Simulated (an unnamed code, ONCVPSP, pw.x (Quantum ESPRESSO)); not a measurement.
# From atom to crystal: ONCV potential for tungsten (W)

```json
{
  "Element": "W",
  "Generator": "ONCVPSP 4.0.1.1 (patched build)",
  "Type": "optimised norm-conserving Vanderbilt (ONCV)",
  "Functional": "PBE",
  "Relativity": "scalar-relativistic",
  "Frozen core": "[Kr] 4d10 4f14",
  "Valence charge": "14",
  "Reference configuration": "5s2 5p6 5d4 6s2",
  "Partial waves": "5s+6s: rc 2.10 bohr, ncon 4, nbas 8, qcut 4.9 1/bohr, 2 projectors; 5p: rc 1.45 bohr, ncon 4, nbas 8, qcut 10.1 1/bohr, 1 projector; 5d: rc 2.10 bohr, ncon 4, nbas 9, qcut 8.5 1/bohr, 1 projector",
  "Local potential": "polynomial inside 1.35 bohr (lpopt 5, dvloc0 -1 Ha)",
  "Core correction": "none"
}
```

Crystal test: fcc W in pw.x 7.5, no spin, 14³ k-points, Fermi–Dirac smearing 0.01 Ry, cutoffs 95/380 Ry. The reference is all-electron LAPW (unnamed code) with the same functional, mesh and smearing; V0 and B0 come from Birch–Murnaghan fits to the pressures at five volumes. Errors are pseudo minus all-electron; Δ is the rms difference of the E(V) curves that follow from these fits, minima aligned, over ±6 % about the mean V0. Mesh and smearing are coarse, so the numbers serve the comparison and aren't converged zero-temperature values; the lattice is a test structure that the element need not adopt.

All-electron: a0 = 4.039 Å (V0 = 16.47 Å³/atom), B0 = 280.9 GPa.

Problem. How far does the potential miss the all-electron equation of state?

Solution. mean pressure error (GPa): -4.33; a0 (Å): 4.018; a0 error (%): -0.52; B0 error (%): +1.5; Δ (meV/atom): 15.7. This is a poor potential for the solid.

```json
{"V (Å³/atom)": "15.654", "P all-electron (GPa)": "15.90", "P pseudo (GPa)": "10.88"}
{"V (Å³/atom)": "16.066", "P all-electron (GPa)": "7.42", "P pseudo (GPa)": "2.79"}
{"V (Å³/atom)": "16.478", "P all-electron (GPa)": "-0.06", "P pseudo (GPa)": "-4.35"}
{"V (Å³/atom)": "16.890", "P all-electron (GPa)": "-6.66", "P pseudo (GPa)": "-10.64"}
{"V (Å³/atom)": "17.302", "P all-electron (GPa)": "-12.47", "P pseudo (GPa)": "-16.17"}
```

Problem. At the middle volume, how do free energy and pressure move when the wave cutoff is lowered (ecutrho kept at four times it)?

Solution.

| cutoff (Ry) | shift of F (meV/atom) | shift of P (GPa) |
| --- | --- | --- |
| 43 | +3138.0 | -84.55 |
| 57 | +625.9 | -30.83 |
| 76 | +29.1 | -2.73 |

The run at the middle volume (104 k-points, 7 iterations) took about 59 s on one core of a shared host (Neoverse-N1, 64 threads, 124 GiB, load 54).
